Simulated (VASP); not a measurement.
# Fe: convergence, density of states at the Fermi level

Fe, Im-3m (no. 229), 1 atom in the cell. PBE, density of states on a second, denser mesh; PAW potentials Fe (PBE set). VASP 6.6.1.

Wanted: states at the Fermi level within 5 %; Fermi level on the dense mesh within 0.02 eV.

POSCAR:
```
Fe
1.0
   -1.4430000000      1.4430000000      1.4430000000
    1.4430000000     -1.4430000000      1.4430000000
    1.4430000000      1.4430000000     -1.4430000000
Fe
1
Direct
    0.0000000000      0.0000000000      0.0000000000
```

The series start from KSPACING_OPT: 0.14; k mesh: 11 × 11 × 11; Cutoff ENCUT (eV): 400; NEDOS: 3001; KPOINTS_OPT_MODE: 1. Each series keeps the choices made before it, and each single choice may use up half of a tolerance.

## KSPACING_OPT

| KSPACING_OPT | States at the Fermi level (states/eV/atom) | Fermi level on the dense mesh (eV) | Time (s) |
|---|---|---|---|
| 0.4 | 1.008 | 5.184 | 6.9 |
| 0.28 | 1.212 | 5.196 | 6.2 |
| 0.2 | 1.135 | 5.207 | 8.0 |
| 0.14 | 1.141 | 5.215 | 12 |
| 0.1 | 1.142 | 5.218 | 28 |
| 0.075 | 1.129 | 5.220 | 69 |
| 0.06 (reference) | 1.124 | 5.221 | 184 |

## k mesh

| k mesh | States at the Fermi level (states/eV/atom) | Fermi level on the dense mesh (eV) | Time (s) |
|---|---|---|---|
| 6 × 6 × 6 | 1.138 | 5.230 | 9.2 |
| 7 × 7 × 7 | 1.15 | 5.180 | 9.2 |
| 9 × 9 × 9 | 1.149 | 5.203 | 9.9 |
| 11 × 11 × 11 | 1.141 | 5.215 | 12 |
| 14 × 14 × 14 (reference) | 1.155 | 5.210 | 14 |

## Cutoff ENCUT (eV)

| Cutoff ENCUT (eV) | States at the Fermi level (states/eV/atom) | Fermi level on the dense mesh (eV) | Time (s) |
|---|---|---|---|
| 250 | 1.149 | 5.174 | 7.7 |
| 300 | 1.144 | 5.207 | 7.7 |
| 350 | 1.147 | 5.206 | 9.2 |
| 400 | 1.149 | 5.203 | 9.9 |
| 500 | 1.146 | 5.202 | 17 |
| 600 | 1.146 | 5.202 | 20 |
| 750 (reference) | 1.146 | 5.201 | 23 |

## NEDOS

| NEDOS | States at the Fermi level (states/eV/atom) | Fermi level on the dense mesh (eV) | Time (s) |
|---|---|---|---|
| 301 | 1.105 | 5.213 | 7.9 |
| 1001 | 1.147 | 5.207 | 7.7 |
| 3001 | 1.144 | 5.207 | 7.7 |
| 9001 (reference) | 1.142 | 5.207 | 8.5 |

## KPOINTS_OPT_MODE

| KPOINTS_OPT_MODE | States at the Fermi level (states/eV/atom) | Fermi level on the dense mesh (eV) | Time (s) |
|---|---|---|---|
| 1 | 1.147 | 5.207 | 7.7 |
| 2 | 1.147 | 5.207 | 8.7 |

## Question

The rows run from the loosest to the tightest (no order: KPOINTS_OPT_MODE). For each series: choose the loosest value from which every tighter one stays within half of the tolerance; where there is no order, keep the first row unless others stay within half of the tolerance and take at least 30 % less time, and then take the fastest.

## Answer

- KSPACING_OPT: 0.14
- k mesh: 9 × 9 × 9
- Cutoff ENCUT (eV): 300
- NEDOS: 1001
- KPOINTS_OPT_MODE: 1

## All choices together

| Input | States at the Fermi level (states/eV/atom) | Fermi level on the dense mesh (eV) | Time (s) |
|---|---|---|---|
| program defaults, k points 0.5 per Å apart (naive) | 1.318 | 5.205 | 0.9 |
| chosen settings | 1.147 | 5.207 | 7.7 |
| reference settings throughout | 1.119 | 5.215 | 294 |

The tolerance is met.

## The input

INCAR:
```
PREC = Accurate ; ENCUT = 300
EDIFF = 1E-6 ; ISMEAR = -5
SIGMA = 0.05 ; LASPH = True
LREAL = False ; ALGO = Normal
NELM = 120 ; LWAVE = False
LCHARG = False ; NBANDS = 16
KPAR = 2 ; GGA = PE
ISPIN = 2 ; MAGMOM = 3
LMAXMIX = 4 ; NEDOS = 1001
KSPACING_OPT = 0.14 ; KPOINTS_OPT_MODE = 1
```

KPOINTS:
```
Automatic mesh
0
Gamma
  9 9 9
  0 0 0
```

Commands:
```
cat potpaw_PBE.64/Fe/POTCAR > POTCAR
mpirun -np 2 vasp_std > vasp.out
```

The chosen input took VASP 6.6.1 7.7 s on 2 cores (Intel Xeon 6975P-C (Granite Rapids)), a shared host.

## An input that fails: no diagonalisation on the second mesh

It runs to its end, but against the unchanged starting input it is off by 56 % in the states at the Fermi level, 25.040 eV in the Fermi level on the dense mesh.

Changes against the starting input:
```
- KPOINTS_OPT_MODE = 1
+ KPOINTS_OPT_MODE = 0
```
